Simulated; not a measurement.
Theory: DFT PBE, scalar-relativistic, plane waves, PAW. All cells share a 420 eV cutoff and Γ-centred k meshes spaced at most about 0.3 Å⁻¹ (about 0.25 or finer for metals, 2π included). No spin polarisation.

These are static total energies at zero pressure.

Two relaxed structures of Nb2B4Pt:

1.

```yaml
crystal:
  lattice:
    - [1.50775, 0.87050, 9.96706]
    - [-1.50775, 0.87050, 9.96706]
    - [0.00000, -1.74100, 9.96706]
  atoms:
    - { symbol: Nb, position: [0.25660, 0.25660, 0.25660] }
    - { symbol: Nb, position: [0.74340, 0.74340, 0.74340] }
    - { symbol: B, position: [0.12585, 0.12585, 0.12585] }
    - { symbol: B, position: [0.87415, 0.87415, 0.87415] }
    - { symbol: B, position: [0.46876, 0.46876, 0.46876] }
    - { symbol: B, position: [0.53124, 0.53124, 0.53124] }
    - { symbol: Pt, position: [0.00000, 0.00000, 0.00000] }
```

2.

```yaml
crystal:
  lattice:
    - [3.12265, 0.00000, 0.00000]
    - [-1.56133, 2.70430, 0.00000]
    - [0.00000, 0.00000, 9.06287]
  atoms:
    - { symbol: Nb, position: [0.00000, 0.00000, 0.17981] }
    - { symbol: Nb, position: [0.00000, 0.00000, 0.82019] }
    - { symbol: B, position: [0.33333, 0.66667, 0.35587] }
    - { symbol: B, position: [0.66667, 0.33333, 0.64413] }
    - { symbol: B, position: [0.66667, 0.33333, 0.00321] }
    - { symbol: B, position: [0.33333, 0.66667, 0.99679] }
    - { symbol: Pt, position: [0.00000, 0.00000, 0.50000] }
```

Question: Which is lower in energy, and by how much?

Answer: Cell 2 is lower, by 170 meV/atom. Cell 1 has space group R-3m (No. 166), 11.2 Å³/atom and no gap on its mesh; cell 2 has space group P-3m1 (No. 164), 10.9 Å³/atom and no gap. Counting B atoms around Nb and Pt (those within 1.25 times the shortest such distance or 1.15 times the sum of covalent radii; a plus sign parts nearer from farther groups; the shortest distance is added where it is long for a bond), cell 1 has Nb 6, Pt 2+6 from 3.8 Å and cell 2 has Nb 9, Pt 6. Cell 1 and cell 2 both hold B–B nets. In cell 1, around Nb lie 3 B at 2.28 Å, 3 B at 2.47 Å, 3 Pt at 2.88 Å and 6 Nb at 3.02 Å; around B on its first site lie 3 B at 1.76 Å and 3 Nb at 2.28 Å; Pt is surrounded by 6 Nb at 2.88 Å and 6 Pt at 3.02 Å; 1 more site not described. In cell 2, around Nb lie 9 B at 2.41–2.45 Å and 1 Pt at 2.90 Å; around B on its first site lie 3 Pt at 2.23 Å and 3 Nb at 2.41 Å; around Pt lie 6 B at 2.23 Å and 2 Nb at 2.90 Å; 1 more site not described. Both come from invented guesses.

These runs have no spin–orbit coupling, which can matter for Pt. Cells relaxed within their symmetry can be saddle points.
